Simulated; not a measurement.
Computed with DFT PBE, scalar-relativistic, plane waves, PAW. Settings: cutoff 420 eV, Γ-centred meshes spaced at most about 0.3 Å⁻¹, and about 0.25 Å⁻¹ or finer for metals (2π included), Gaussian smearing. No spin polarisation.

All energies are static (0 K, no zero-point motion).

Two relaxed structures of Ta₃TiSi₈:

A.

```
Ti Ta Si
1.0
     4.19381   -4.34069    0.00000
     4.19381    4.34069    0.00000
     0.00000    0.00000    4.79908
Ti Ta Si
1 3 8
Cartesian
  0.0000 0.0000 2.3995
  4.1938 0.0000 0.0000
  2.0969 2.1703 3.6104
  2.0969 -2.1703 1.1887
  2.8944 0.0000 2.3995
  7.1259 0.0000 0.0000
  5.4932 0.0000 2.3995
  1.2617 0.0000 0.0000
  4.9827 -2.1877 1.2199
  4.9827 2.1877 3.5792
  3.4050 2.1877 1.2199
  3.4050 -2.1877 3.5792
```

B.

```
Ti Ta Si
1.0
     2.39978   -4.34094    0.00000
     2.39978    4.34094    0.00000
     0.00000    0.00000    8.39247
Ti Ta Si
1 3 8
Direct
  0.50000 0.50000 0.00000
  0.50000 0.00000 0.75085
  0.00000 0.50000 0.24915
  0.00000 0.00000 0.50000
  0.50000 0.00000 0.09052
  0.00000 0.50000 0.59844
  0.50000 0.00000 0.40156
  0.00000 0.50000 0.90948
  0.00000 0.00000 0.15052
  0.50000 0.50000 0.65437
  0.00000 0.00000 0.84948
  0.50000 0.50000 0.34563
```

**Question.** Which arrangement of the elements on these sites is preferred, and by what margin?

**Answer.** They are level within the accuracy (under 1 meV/atom apart). The two share one framework of sites and differ in which element sits where. A has space group C222 (No. 21), 14.6 Å³/atom and no gap on its mesh; B has space group C222 (No. 21), 14.6 Å³/atom and no gap. Counting Si atoms around Ta and Ti (those within 1.25 times the shortest such distance or 1.15 times the sum of covalent radii, 1.27 where that leaves under three), A and B both have Ta 10, Ti 10. A and B both hold Si–Si bonds in all directions. Both come from invented guesses.

The k mesh leaves some 4 meV/atom of noise in the energy of each metallic cell. Spin–orbit coupling, which can matter for Ta, is left out.
